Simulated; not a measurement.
# GdSe single point

Input file of the program:

```yaml
crystal:
  lattice:
    - [-5.84042, 2.91706, 2.948815]
    - [2.874883, -0.01747, 2.875632]
    - [2.88545, 2.875576, -0.028036]
  atoms:
    - { symbol: Gd, position: [0.988807, 0.053863, 0.994507], spin: 7, spin_axis: [0.7083, 0.70588, -0.00688] }
    - { symbol: Gd, position: [0.522865, 0.520708, 0.466479], spin: -7, spin_axis: [0.7083, 0.70588, -0.00688] }
    - { symbol: Se, position: [0.251999, 0.791977, 0.651083] }
    - { symbol: Se, position: [0.762478, 0.231027, 0.230028] }
kpoints:
  mp_grid: { grid: [3, 5, 5], shift: [0.0, 0.5, 0.0] }
magnetization:
  noncollinear: true
  spin_orbit: false
scf:
  occupations: { method: fermi_dirac }
  lower_state_search: "off"
  max_iter: 200
hamiltonian:
  pseudopotentials: { kind: paw }
  xc: pbe
basis:
  ecutwfc: 420
  fft_grid_basis: typed
output:
  forces: true
  stress: true
  eigenvalues: true
  bader: true
  populations: true
  elf: true
  write_potential: true
  volumetric_format: npy
  dos:
    e_range: [-12, 8]
    de: 0.05
    projected: { site_lists: { Gd: [Gd], Se: [Se] } }
    method: { smearing: { sigma: 0.1, scheme: gaussian } }
checkpoint:
  read: saved_state
```

The run starts from an earlier solution of this cell. Magnetic state (reached from a saved solution, and it need not be the lowest): Gd1 along (0.71, 0.71, -0.01), Gd2 along (-0.71, -0.71, 0.01).

Output (shortened):

```
Gd: projections on atomic orbitals take those of the free atom [Kr 4d10] 4f7 5s2 5p6 5d1 6s2, of charge +0.00 (hamiltonian.pseudopotentials.projection_atoms); the dataset's partial waves leave at most 2.5e-4 of an orbital's norm unspanned inside its sphere
band count auto-derived: 92, from the close of a first SCF at 82 (N_el = 68.0; filled up to band 68; 82 by the electrons, moments and atoms)
Pseudopotentials: kind: paw
Pseudopotential: Gd, paw, valence charge 18, recommended cutoff 420 eV (normal), Gd.paw
Pseudopotential: Se, paw, valence charge 16, recommended cutoff 420 eV (normal), Se.paw
Functional definition: PBE
  exchange = pbe_x(kappa = kappa, mu = beta*pi^2/3)
  correlation = pbe_c(beta = beta)
Crystal: 4 atoms, lattice volume = 97.258 Å³
Basis set: ecut = 420 eV, 1897 PW (Γ), exchange–correlation on 96×60×60 points (8 copies of the dense FFT grid, shifted against one another)
Bands: 82, of which v1, the nominal top of the filled ones, is band 68 counted from 1 (67 counted from 0)
Symmetry: 1 space group operations + 1 with time reversal
Moments: of one size on atoms that these operations exchange, one fixing the others by the rotation that the starting moments gave each, and all in one plane where the starting moments lie in one or along one axis (crystal.symmetry.detect: false holds none)
k-points: 38 of 75 (time reversal used)
Initial density: read from a saved state, or passed on in memory by an earlier SCF of this step, an earlier step, the calling program or the single point that the run made first
Starting moments: Σ|m| = 14 μB on 2 of 4 sites; this step starts from the density that it was given
Functional: x = pbe(κ = 0.804, μ = 0.2195), c = pbe(β = 0.0667)
SCF iter   1: F=—  Δρ=3.31e-3  dr2=9.37e-4  dr2_m=1.29e-3  |M|=3.81e-2 ∫|m|=1.41e1 μB
SCF iter   2: F=—  Δρ=2.37e-3  dr2=5.83e-4  dr2_m=6.52e-4  |M|=3.14e-2 ∫|m|=1.41e1 μB
SCF iter   3: F=—  Δρ=1.77e-3  dr2=7.03e-4  dr2_m=3.62e-4  |M|=4.27e-2 ∫|m|=1.41e1 μB
SCF iter   4: F=—  Δρ=6.40e-4  dr2=9.67e-5  dr2_m=1.82e-4  |M|=3.30e-2 ∫|m|=1.41e1 μB
SCF iter   5: F=—  Δρ=4.58e-4  dr2=2.28e-5  dr2_m=9.31e-5  |M|=3.46e-2 ∫|m|=1.41e1 μB
SCF iter   6: F=—  Δρ=1.25e-4  dr2=1.13e-5  dr2_m=1.02e-6  |M|=3.47e-2 ∫|m|=1.41e1 μB
SCF iter   7: F=—  Δρ=3.67e-5  dr2=4.65e-7  dr2_m=5.69e-7  |M|=3.46e-2 ∫|m|=1.41e1 μB
SCF iter   8: F=—  Δρ=2.74e-5  dr2=1.84e-7  dr2_m=3.16e-7  |M|=3.47e-2 ∫|m|=1.41e1 μB
SCF iter   9: F=—  Δρ=2.04e-5  dr2=8.95e-8  dr2_m=1.76e-7  |M|=3.48e-2 ∫|m|=1.41e1 μB
SCF iter  10: F=—  Δρ=1.35e-5  dr2=1.08e-7  dr2_m=7.71e-8  |M|=3.46e-2 ∫|m|=1.41e1 μB
SCF iter  11: F=—  Δρ=2.26e-5  dr2=6.72e-7  dr2_m=1.14e-7  |M|=3.50e-2 ∫|m|=1.41e1 μB  recentre
SCF iter  12: F=-29609.3317 eV  Δρ=4.14e-6  dr2=2.35e-8  dr2_m=7.44e-9  |M|=3.46e-2 ∫|m|=1.41e1 μB
SCF iter   1: F=—  Δρ=4.75e-6  dr2=2.76e-8  dr2_m=9.84e-9  |M|=3.46e-2 ∫|m|=1.41e1 μB
SCF iter   2: F=-29609.3317 eV  Δρ=6.18e-6  dr2=4.84e-8  dr2_m=5.48e-9  |M|=3.47e-2 ∫|m|=1.41e1 μB
site 0: m = (+4.7711, +4.7548, -0.0463) μB, |m| = 6.7360 μB  (R = 1.04 Å)
  site 1: m = (-4.8220, -4.8055, +0.0468) μB, |m| = 6.8078 μB  (R = 1.14 Å)
  site 2: m = (+0.0006, +0.0006,  0.0000) μB, |m| = 0.0009 μB  (R = 1.11 Å)
  site 3: m = (-0.0003, -0.0003, +0.0000) μB, |m| = 0.0005 μB  (R = 1.04 Å)
Free energy (F): -29609.3317 eV
Harris-Foulkes:  -29609.3318 eV  (|F-HF|=3.55e-5)
Internal energy: -29609.1951 eV  (E = F + TS)
E sigma→0 (E₀):  -29609.2634 eV
Entropy (-TS):   -0.1366 eV (-34.161 meV/atom)
Fermi energy:    14.0507 eV
--- Per-component energies (eV) ---
  E_band       = -631.0813
  E_kinetic    = 1048.3249
  E_local      = -8484.8825  (includes V_loc(G=0)·N_el)
  E_nonlocal   = -601.0669
  E_hartree    = 3944.8505
  E_xc         = -677.8732
  E_vxc        = -706.5305  (∫ρ·V_xc dr)
  E_paw        = -16727.3835  (= ΣΔE_a)
  E_vpaw       = 223.3683  (= ΣTr[D̂ρ^β])
  E_aug_tail   = -0.0012  (compensation charges beyond the density's cutoff)
  E_ewald      = -8111.1631
  E_smearing   = -0.1366  (= −TS)
--- Forces (eV/Å), atoms counted from 1 ---
  atom   1  Gd    -3.1328    -1.0063    -0.2033
  atom   2  Gd    -0.1405    -0.5006    -0.6900
  atom   3  Se     0.4272     1.6544    -0.1169
  atom   4  Se     2.8461    -0.1474     1.0101
--- Stress (GPa, compression-positive) ---
       11.1385      -0.6254      -0.7517
       -0.6254       5.0771       0.4331
       -0.7517       0.4331       2.8943
  P = ⅓ Tr σ = 6.3700 GPa (63.700 kbar)
--- Löwdin populations: 4 sites ---
  site symbol       q [e]
     0     Gd     17.7998
     1     Gd     17.7688
     2     Se     16.2432
     3     Se     16.0585
  spilling = 0.0019 (of n_electrons = 68.0000)
```

Origin: a strained cell with displaced atoms, so it need not be a known compound. Caveats: the k mesh is coarse if the cell is a metal; atoms or cell far from equilibrium; f shells without a U or exact exchange are poorly placed.

Time and hardware: the run behind this (4 atoms in its input) took 2.2 min (wall time) on 2 threads (processor not recorded). The program was a development build.
